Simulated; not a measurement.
# ScIn$_{2}$Sb$_{3}$ (P3m1) at 3 levels of theory

One geometry, relaxed with PBE; plane waves with PAW potentials, scalar-relativistic unless the row names spin-orbit coupling. No spin polarisation but for the spin–orbit row. Gaps are the least over mesh and band path; pressure is positive in compression.

```cif
data_structure
_symmetry_space_group_name_H-M 'P3m1'
_symmetry_Int_Tables_number 156
_cell_length_a 4.5563
_cell_length_b 4.5563
_cell_length_c 11.1459
_cell_angle_alpha 90.000
_cell_angle_beta 90.000
_cell_angle_gamma 120.000
_cell_volume 200.39
loop_
_atom_site_label
_atom_site_type_symbol
_atom_site_symmetry_multiplicity
_atom_site_Wyckoff_symbol
_atom_site_fract_x
_atom_site_fract_y
_atom_site_fract_z
_atom_site_occupancy
Sc1 Sc 1 a 0.00000 0.00000 0.19187 1
In1 In 1 a 0.00000 0.00000 0.90087 1
In2 In 1 c 0.66667 0.33333 0.55350 1
Sb1 Sb 1 b 0.33333 0.66667 0.02284 1
Sb2 Sb 1 a 0.00000 0.00000 0.64785 1
Sb3 Sb 1 c 0.66667 0.33333 0.30007 1
```

| level | cutoff (eV) | k mesh | gap (eV) | pressure (GPa) |
| --- | --- | --- | --- | --- |
| PBE | 420 | 12×12×4 | 0.08 | 0.0 |

Task: What comes out on the same cell with r2SCAN, PBE with spin-orbit coupling?

Result:
```json
{"level": "r2SCAN", "cutoff (eV)": "500", "k mesh": "12×12×4", "gap (eV)": "0.30", "pressure (GPa)": "-1.2"}
{"level": "PBE with spin-orbit coupling", "cutoff (eV)": "420", "k mesh": "12×12×4", "gap (eV)": "0", "pressure (GPa)": "0.0"}
```

Spin-orbit coupling matters for the bands of heavy elements and enters only rows that name it. The smearing is narrow for a metal on this mesh.

The cell was found from a proposed guess, not taken from experiment.

Wall time of the runs with 6 atoms in the input, where recorded: PBE cell relaxation (2 runs), 21 s to 2 min each; PBE single point, 2 min; r2SCAN single point, 3.3 min; PBE single point with spin-orbit coupling, 6.5 min. They ran on one thread of AMD EPYC 9R45 (Zen 5). The times give a sense of scale, and aren't a controlled comparison. The hosts were shared, so the times are rough. The program was a development build.
